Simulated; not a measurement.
Program: an electronic-structure code. Geometries: PBE0-D4/def2-TZVP. ΔE: electronic, gas phase. CCSD(T)/CBS is the MP2 limit (def2-TZVPP, def2-QZVPP) plus CCSD(T) − MP2 in def2-TZVPP, frozen cores. Scalar relativity is left out up to krypton. One conformer a species, not always the lowest.

Reaction (ligand exchange at the Al–N bond): `[CH3][Zn][NH][AlH2]` + `N=C(N)O` → `N/C(O)=[N]\[AlH2]` + `[CH3][Zn][NH2]`

| species | MP2/def2-TZVPP energy (Eh) |
| --- | --- |
| `[CH3][Zn][NH][AlH2]` | -2116.59954 |
| `N=C(N)O` | -224.86988 |
| `N/C(O)=[N]\[AlH2]` | -467.48022 |
| `[CH3][Zn][NH2]` | -1873.98713 |

Task: Work out ΔE.

Result: ΔE = (-467.48022) + (-1873.98713) − (-2116.59954) − (-224.86988) = 0.00207 Eh = +5.4 kJ/mol. CCSD(T)/CBS gives +6.2 kJ/mol.

Largest T1 diagnostic among the species: 0.014.

In def2-TZVPP, CCSD(T) changes the Hartree–Fock value by +6.8 kJ/mol (the triples alone add +1.1 kJ/mol) and MP2 by +3.9 kJ/mol.

Wall times of runs on species here (8 to 10 atoms): PBE0-D4/def2-TZVPP single point (4 runs), 1.3 to 4 s each; CCSD(T)/def2-TZVPP single point (2 runs), 50 to 83 s each. They ran on 2 to 4 threads of Arm Neoverse V2. The hosts were shared, and the program was a development build.
